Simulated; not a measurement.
## zincblende-structured DyS

The computed numbers are results of PBEsol, scalar-relativistic (collinear spin) in a plane-wave PAW code at 420 eV, 10×10×10 k-mesh, Gaussian smearing of 0.05 eV. The datasets are the program's generated set soft_2.

```
Dy S
1.0
     0.00000    3.07777    3.07777
     3.07777    0.00000    3.07777
     3.07777    3.07777    0.00000
Dy S
1 1
Cartesian
  0.0000 0.0000 0.0000
  1.5389 1.5389 1.5389
```

This is a trial structure: such lanthanide and actinide compounds mostly take the rock-salt structure.

Magnetic state: ferromagnetic, site spin moments Dy 4.44 μB.

Path: Γ–X–U | K–Γ–L–W–X, with Γ = (0.000, 0.000, 0.000), X = (-0.500, -0.500, 0.000), U = (-0.375, -0.375, 0.250), K = (-0.375, 0.000, 0.375), L = (0.000, 0.000, 0.500), W = (-0.500, -0.250, 0.250) in reciprocal vectors of the calculation's cell.

Task: Is it a metal or an insulator, and if it has a gap, where are the band edges on this path?

Result: A metal: bands cross the Fermi level.

Levels between -6 and 3 eV from the Fermi level at the path's named points:
```tsv
point	spin	below E_F (eV)	above E_F (eV)
Γ	up	-4.49 -4.46 -4.46 -3.33 -3.25 -3.25 -3.21 -2.64 -2.51 -2.51 -0.14	1.92 1.92
Γ	down	-4.34 -4.34 -4.34 -0.81 -0.04 -0.04	0.35 0.71 0.79 0.79 0.85 2.29 2.29
X	up	-5.42 -3.93 -3.88 -3.34 -3.30 -3.12 -3.03 -2.58 -2.56 -2.48 -0.25	1.50
X	down	-5.34 -3.63 -3.63 -0.21 -0.14 -0.09	0.03 0.63 0.65 0.80 0.80 1.81
U and K	up	-5.06 -4.22 -3.97 -3.33 -3.30 -3.22 -3.14 -2.60 -2.50 -2.49 -0.13	1.64 2.30
U and K	down	-4.96 -4.06 -3.75 -0.15 -0.11 -0.02	0.02 0.62 0.67 0.78 0.83 1.94 2.72
L	up	-4.98 -4.22 -4.21 -3.31 -3.30 -3.25 -3.19 -2.60 -2.54 -2.50	1.65 2.26 2.26 2.75
L	down	-4.89 -4.05 -4.05 -0.18 -0.14 -0.02	0.60 0.64 0.69 0.80 1.90 2.63 2.63 2.94
W	up	-4.80 -4.57 -3.90 -3.34 -3.31 -3.21 -3.10 -2.59 -2.53 -2.46 -0.24	1.30 2.98
W	down	-4.64 -4.49 -3.63 -0.17 -0.09 -0.08 0.00	0.61 0.66 0.77 0.82 1.63
```

Without a U the open 4f shell is pinned at the Fermi level, an artefact: in the real crystal it splits into occupied and empty levels away from it, and its large orbital moment is missing here. For elements this heavy, spin–orbit coupling would shift levels and gaps; it isn't included here. The run wasn't fully tested for a lower electronic state. Site moments are of spin, integrated over atomic spheres. The run holds 0.6 f electrons more on Dy than the trivalent ion has, so it is between trivalent and divalent here. In such compounds it is trivalent as a rule, so this state is likely an artefact, and the extra f charge swells the ion. Only parallel moments were tried, so the real magnetic order may be another.

The state of the open shells isn't shown to be the lowest, and forces and pressures are less sure for it.

Timing: the run behind this (2 atoms in its input, 3 SCF iterations) took 15 s (wall time) on 4 threads (processor not recorded). The program was a development build.
